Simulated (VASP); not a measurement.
# Si8H3: single point with PBE+D4

Slab: Si8H3, a slab with vacuum.

```
CELL_PARAMETERS angstrom
7.68059 7.68059 0.00000
-7.68059 7.68059 0.00000
0.00000 0.00000 23.42765
ATOMIC_POSITIONS crystal
Si 0.69575 0.30120 0.40715
Si 0.81723 0.68085 0.41012
Si 0.05972 0.94438 0.40856
Si 0.30529 0.19462 0.43065
Si 0.96516 0.53784 0.43983
Si 0.21106 0.79010 0.42520
Si 0.46026 0.03376 0.44454
Si 0.54878 0.44829 0.42315
Si 0.87892 0.38996 0.37672
Si 0.87657 0.87224 0.37390
Si 0.13660 0.12736 0.37490
Si 0.37776 0.36552 0.37738
Si 0.11366 0.62618 0.37749
Si 0.37442 0.89047 0.37849
Si 0.60511 0.11834 0.37909
Si 0.62518 0.61845 0.37566
Si 0.00031 0.25242 0.32263
Si 0.00526 0.74813 0.31218
Si 0.25181 0.99762 0.31323
Si 0.49885 0.24967 0.31484
Si 0.24875 0.49914 0.32470
Si 0.49741 0.75434 0.32400
Si 0.74388 0.00292 0.32250
Si 0.75104 0.49956 0.31307
Si 0.87314 0.12654 0.26433
Si 0.87625 0.62549 0.25693
Si 0.12557 0.87685 0.25650
Si 0.37524 0.12472 0.25727
Si 0.12615 0.37545 0.26335
Si 0.37394 0.62577 0.26517
Si 0.62439 0.87397 0.26321
Si 0.62216 0.37544 0.25829
Si 0.75014 0.24976 0.20293
Si 0.74840 0.75171 0.20234
Si 0.99667 0.00333 0.20277
Si 0.24868 0.25158 0.20243
Si 0.00262 0.49812 0.20219
Si 0.25197 0.74811 0.20263
Si 0.50148 0.99770 0.20218
Si 0.49679 0.50297 0.20314
Si 0.87500 0.37500 0.14551
Si 0.87500 0.87500 0.14551
Si 0.12500 0.12500 0.14551
Si 0.37500 0.37500 0.14551
Si 0.12500 0.62500 0.14551
Si 0.37500 0.87500 0.14551
Si 0.62500 0.12500 0.14551
Si 0.62500 0.62500 0.14551
H 0.95163 0.29837 0.10671
H 0.79837 0.45163 0.10671
H 0.95163 0.79837 0.10671
H 0.79837 0.95163 0.10671
H 0.20163 0.04837 0.10671
H 0.04837 0.20163 0.10671
H 0.45163 0.29837 0.10671
H 0.29837 0.45163 0.10671
H 0.20163 0.54837 0.10671
H 0.04837 0.70163 0.10671
H 0.45163 0.79837 0.10671
H 0.29837 0.95163 0.10671
H 0.70163 0.04837 0.10671
H 0.54837 0.20163 0.10671
H 0.70163 0.54837 0.10671
H 0.54837 0.70163 0.10671
H 0.22839 0.77108 0.48806
H 0.25515 0.23693 0.48725
```

The cell was built by a generator and needn't be a form met in nature.

```json
{
 "Program": "VASP 6.6.1",
 "Task": "single point",
 "Functional": "PBE",
 "Dispersion": "D4",
 "Potentials or basis": "VASP PAW PBE potentials, release 64 (Si, H)",
 "Cutoff": "400 eV",
 "k mesh": "1 × 1 × 1",
 "Occupations": "gaussian, width 0.05 eV",
 "Spin": "no spin polarisation"
}
```

* Largest force: 0.327 eV/Å
* Band gap on the k mesh: 0.49 eV, direct
* Dispersion energy per atom: -0.206 eV

Forces in eV/Å, atoms in the order of the input:
```
Si  -0.051 -0.008 -0.095
Si   0.081  0.000 -0.114
Si   0.067  0.021 -0.099
Si   0.015 -0.010 -0.024
Si  -0.024 -0.010 -0.042
Si  -0.037 -0.002 -0.027
Si   0.002  0.005 -0.016
Si   0.029 -0.001 -0.060
Si  -0.027  0.008  0.009
Si   0.022 -0.021  0.007
Si   0.023 -0.026  0.004
Si   0.013  0.007  0.003
Si  -0.030 -0.011  0.001
Si  -0.010  0.001 -0.004
Si  -0.017  0.009 -0.004
Si   0.015  0.022  0.004
Si  -0.005 -0.001  0.001
Si  -0.025  0.000  0.054
Si  -0.016 -0.017  0.026
Si   0.010  0.023  0.017
Si   0.006  0.000 -0.006
Si   0.013  0.001 -0.004
Si   0.012  0.002  0.000
Si  -0.005  0.005  0.059
Si  -0.001 -0.004  0.003
Si  -0.005  0.005  0.016
Si  -0.014  0.002  0.023
Si   0.002  0.000  0.011
Si  -0.002  0.007  0.000
Si   0.008 -0.004  0.003
Si   0.000  0.006  0.004
Si  -0.004 -0.010  0.016
Si  -0.002  0.001  0.028
Si   0.009  0.002  0.012
Si  -0.001  0.001  0.021
Si   0.004 -0.001  0.010
Si   0.010 -0.003  0.007
Si   0.001 -0.002  0.010
Si   0.002  0.004  0.013
Si  -0.004 -0.003  0.018
Si   0.209 -0.008 -0.024
Si  -0.287  0.010 -0.055
Si  -0.300  0.017 -0.035
Si  -0.269  0.035 -0.036
Si   0.271  0.053 -0.119
Si   0.294 -0.048 -0.134
Si   0.223 -0.005 -0.037
Si  -0.248 -0.054 -0.005
H   -0.267 -0.024  0.007
H    0.256  0.010  0.065
H   -0.248  0.023  0.087
H    0.264 -0.002 -0.006
H   -0.251 -0.030  0.084
H    0.274  0.007 -0.011
H   -0.252  0.028  0.074
H    0.296 -0.017 -0.004
H   -0.296  0.024 -0.009
H    0.258  0.004  0.066
H   -0.291 -0.016 -0.019
H    0.259 -0.009  0.066
H   -0.262  0.018 -0.006
H    0.256 -0.008  0.066
H   -0.250 -0.023  0.080
H    0.282  0.018  0.008
H    0.009  0.000  0.023
H    0.005  0.001 -0.008
```

Levels at points of the mesh, in eV from the valence-band top:
```
           k point  band 101  band 102  band 103  band 104  band 105  band 106  band 107  band 108  band 109  band 110
(0.00, 0.00, 0.00)     -0.66     -0.48     -0.41     -0.11      0.00      0.49      0.59      1.05      1.13      1.14
```

Run time: 82 s on 8 MPI ranks on Intel(R) Xeon(R) 6975P-C (Granite Rapids) (shared host), peak memory 0.33 GiB a rank.
